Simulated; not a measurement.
**Ligand exchange: Cd(CH3)(SH) + C3H8S → Cd(SH)2 + C4H10**

Gas-phase species: Cd(CH3)(SH), singlet; C3H8S (1-propanethiol) `CCCS`, singlet; Cd(SH)2, singlet; C4H10 (butane) `CCCC`, singlet. The partners trade CH3 for SH: Cd–CH3 and C–SH bonds give way to Cd–SH and C–CH3.

Shapes, held fixed at every level: PBE0-D4/def2-TZVP. Flexible molecules stand in one conformer, not always the lowest. Programs: an electronic-structure code. Electronic energies: no zero-point or thermal term.

| level | kind | ΔE (kJ/mol) | less CCSD(T)/def2-TZVPP | core time (sum over the molecules) |
| --- | --- | --- | --- | --- |
| HF/def2-TZVPP | Hartree–Fock | -139.3 | -30.7 | – |
| PBE-D4/def2-TZVPP | GGA | -105.9 | +2.7 | 32 s |
| B3LYP-D4/def2-TZVPP | global hybrid | -111.8 | -3.2 | 59 s |
| PBE0-D4/def2-TZVPP | global hybrid | -113.9 | -5.3 | 35 s |
| wB97M-V/def2-TZVPP | range-separated hybrid | -113.1 | -4.5 | 2.2 min |
| B2PLYP/def2-TZVPP | double hybrid | -112.4 | -3.8 | 69 s |
| CCSD(T)/def2-TZVPP | coupled cluster or CI | -108.6 | 0.0 | – |

The highest level, CCSD(T)/def2-TZVPP, gives ΔE = -108.6 kJ/mol; the levels span -139.3 to -105.9. The column of differences is taken from that level and isn't an error. No measured value is set beside it here. For atoms past krypton def2 sets carry core potentials with scalar relativity. Outer-core shells of Cd are correlated, in sets that cover them unevenly. Core time is wall time times threads, on shared x86 and Arm servers, and rough.

Timing: 27 timed runs behind this (inputs of 5 to 14 atoms) took 2 s to 3.1 min of wall time each (median 5.5 s), on 1 to 4 threads of Arm Neoverse V2 or Intel Xeon Platinum 8488C (where recorded), plus one NVIDIA H100 GPU for one of the runs. Some hosts and some GPUs were shared, so the times are rough. The program was a development build.
